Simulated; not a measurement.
Relaxed bulk YTl, space group Pm-3m (No. 221):

```
Y Tl
1.0
     3.80259    0.00000    0.00000
     0.00000    3.80259    0.00000
     0.00000    0.00000    3.80259
Y Tl
1 1
Direct
  0.00000 0.00000 0.00000
  0.50000 0.50000 0.50000
```

Miller indices refer to the conventional cell of Pm-3m (No. 221), a = 3.803 Å, b = 3.803 Å, c = 3.803 Å, α = 90.00°, β = 90.00°, γ = 90.00°.

The (110) slab of 4 planes, 8.1 Å thick with 15 Å of vacuum as cut; outer planes YTl (top) and YTl (bottom).

The calculation used an electronic-structure code, DFT PBE, scalar-relativistic, plane waves, PAW. Cutoff 420 eV; k points 9×7×1 on the computed 8-atom cell (Γ-centred); Gaussian smearing, width 0.10 eV; no spin polarisation. A dipole correction removes the field between periodic images along c.

Results for the relaxed slab:

- Surface energy (mean of both faces): 0.79 J/m²
- Work function: 3.59 eV

Relaxation lowers the energy by 0.017 J/m² a face; the largest move is 0.146 Å.

| plane (bottom to top) | atoms | spacing to next, bulk (Å) | relaxed (Å) | change (%) | rumpling (Å) |
| --- | --- | --- | --- | --- | --- |
| 1 | YTl | 2.689 | 2.759 | +2.6 | 0.140 |
| 2 | YTl | 2.689 | 2.701 | +0.5 | 0.091 |
| 3 | YTl | 2.689 | 2.759 | +2.6 | 0.091 |
| 4 | YTl |  |  |  | 0.140 |

Slabs this thin can still miss converged surface energies by a few hundredths of a J/m² and work functions by about a tenth of an eV.

Spin-orbit coupling is left out, which matters for the bands of heavy elements. The CsCl structure is a prototype's; whether YTl takes it wasn't checked.

γ = (E_slab − N·E_bulk)/2A = 2.009 eV / (2 × 20.45 Å²) = 49.1 meV/Å² = 0.79 J/m², with N = 8 atoms. The cut crosses 4 bonds a cell (neighbours within 10 % of the shortest distances), so each costs 0.50 eV on this count. The top plane, flat in the bulk, buckles with Tl 0.14 Å above Y.

The outward shift of the outer plane is almost entirely a thallium displacement. The largest move, 0.146 Å, barely exceeds the surface buckling of 0.140 Å, so yttrium stays close to its bulk height. The expansion of the outer spacing therefore doesn't mean that the whole layer is loosening. The likely reason is the difference in bonding: yttrium keeps its hold on the layer below through its 4d states, while thallium, with a largely inert 6s pair and more diffuse 6p states, gives up less by moving outward. Charge transfer from electropositive yttrium to thallium would favour the same buckling. Every plane is stoichiometric, so the ideal cut is nonpolar and needs no charge-compensating reconstruction, consistent with the small relaxation energy.

The 0.50 eV per cut bond is an effective cleavage cost, not a Y–Tl bond energy, since the cut also severs Y–Y and Tl–Tl contacts and metallic bonding isn't pairwise additive. With only one orientation computed, nothing follows about the preferred cleavage plane or the equilibrium crystal shape.

Wall time of the runs, where recorded: PBE cell relaxation (2 atoms), 11 s; PBE single point (2 runs, 2 to 8 atoms), 7.2 to 37 s each; PBE relaxation (8 atoms), 2.3 min. They ran on 2 threads of Arm Neoverse V1. Launch command: `dft run input.yaml --threads 2 --pin off --max-ram 5632MiB --backend cpu --events-out ev --progress --plain --runs-dir out`. Each time covers all that its run computed. The hosts were shared, so the times are rough. The program was a development build.
